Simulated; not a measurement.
Below is a relaxed structure of CuNi3. The cell was found from a structure generator's guess, not taken from experiment.

These are results of DFT PBE, scalar-relativistic, plane waves, PAW, not measurements. Cutoff 420 eV, Γ-centred mesh, Gaussian smearing, collinear spin.

```
Cu Ni
1.0
     2.49638    0.00000    0.00000
    -1.24819    2.16192    0.00000
     0.00000    0.00000    8.26359
Cu Ni
1 3
Cartesian
  0.0000 1.4413 4.1318
  0.0000 1.4413 0.0000
  1.2482 0.7206 2.0287
  1.2482 0.7206 6.2349
```

The zero of energy is the elements' standard structures at the same level; no fitted shifts are applied.

Task: What space group does it have?

Result: P-6m2 (No. 187), with Cu and Ni ordered on hcp sites. Conventional cell: a = 2.496 Å, c = 8.264 Å. Cu is surrounded by 6 Cu at 2.50 Å and 6 Ni at 2.55 Å; Ni on a site of symmetry -6m2 is surrounded by 12 Ni at 2.49–2.50 Å; Ni on a site of symmetry 3m is surrounded by 9 Ni at 2.49–2.50 Å and 3 Cu at 2.55 Å.

Task: How far does it lie from the elements in energy?

Result: +0.04 eV/atom. The separate elements lie lower, so it is unstable against them.

Task: Is it a metal?

Result: Yes, bands cross the Fermi level on the 24×24×6 mesh.

Task: Which magnetic moments does it keep?

Result: 0.41 μB per atom net, the space between the atoms included; by site: Ni 0.7, 0.5 (×2) μB.

The last run used collinear spin, a 24×24×6 mesh (in the run's order of axes) for its 4-atom cell and Gaussian smearing of 0.10 eV. For metals, differences of a few meV/atom aren't resolved. Another magnetic order may lie lower. Symmetry constrained the relaxation, so the result can be a saddle point.

Wall-clock times with 4 atoms in the input, where recorded: PBE single point, 24 s; PBE cell relaxation (2 runs), 83 s to 21 min each. They ran on one thread of Arm Neoverse N1. Launch command: `dft run input.yaml --threads 1 --pin off --max-ram 2560MiB --backend cpu --events-out ev --progress --plain --runs-dir out`. This isn't a like-for-like benchmark. The hosts were shared, and the program was a development build.
